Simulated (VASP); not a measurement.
Runs of VASP 6.6.1 on SmS. It takes space group P-6m2 (No. 187, hexagonal). The conventional cell has a = 4.021 Å, b = 4.021 Å, c = 3.925 Å, α = 90.00°, β = 90.00°, γ = 120.00°. Sm (site symmetry -6m2) has 6 S at 3.04 Å as nearest neighbours. S (site symmetry -6m2) is surrounded by 6 Sm at 3.04 Å. Measurements of this composition are mostly on another form, of space group No. 225.

| level | spin | U | gap on the mesh (eV) | pressure (GPa) | moment (μB) |
| --- | --- | --- | --- | --- | --- |
| r2SCAN+U | collinear, random start | Sm f U = 3 eV | none | -4.9 | 6.00 |
| PBEsol+U | collinear, random start | Sm f U = 2 eV | none | -6.2 | 5.99 |
| PBEsol | collinear, random start | - | none | (a) | 6.00 |
| r2SCAN+U | collinear, zero start | Sm f U = 3 eV | - | (b) | 3.99 |
| r2SCAN+U | collinear, ferromagnetic start | Sm f U = 6 eV | none | -6.6 | 6.00 |

Alike in all rows: task single point; potentials or basis VASP PAW PBE potentials, release 64 (Sm, S); cell as given; k mesh 6 × 6 × 5; cutoff (eV) 520; smearing gaussian 0.05 eV.

Fill in the values left out.

(a) -7.2; (b) -5.2.

Caveats: the magnetic or orbital state may not be the lowest; the PAW data sets were made with another functional, which shifts forces and pressure a little; spin-orbit coupling is left out, which moves the levels of the heavy elements; without U or exact exchange the f levels are misplaced, which can close gaps and shift moments and volumes (some runs); the bands computed are all filled at some k points, so no gap is given (some runs).

A k mesh can miss the band edges, and the runs leave out spin-orbit coupling on Sm.

A gap of «none» marks a metal or a gap under the smearing width.

Not every run made on this cell is shown here.

Wall-clock times with 2 atoms in the input: PBEsol single point, 97 s; PBEsol+U single point, 2.3 min; r2SCAN+U single point (3 runs), 3 to 4.9 min each. They ran on one MPI rank of Intel Xeon 6975P-C (Granite Rapids). Launch command: `mpirun -np 1 vasp_std > vasp.out`. Each time covers all that its run computed. The hosts were shared with other jobs, which can slow a run.
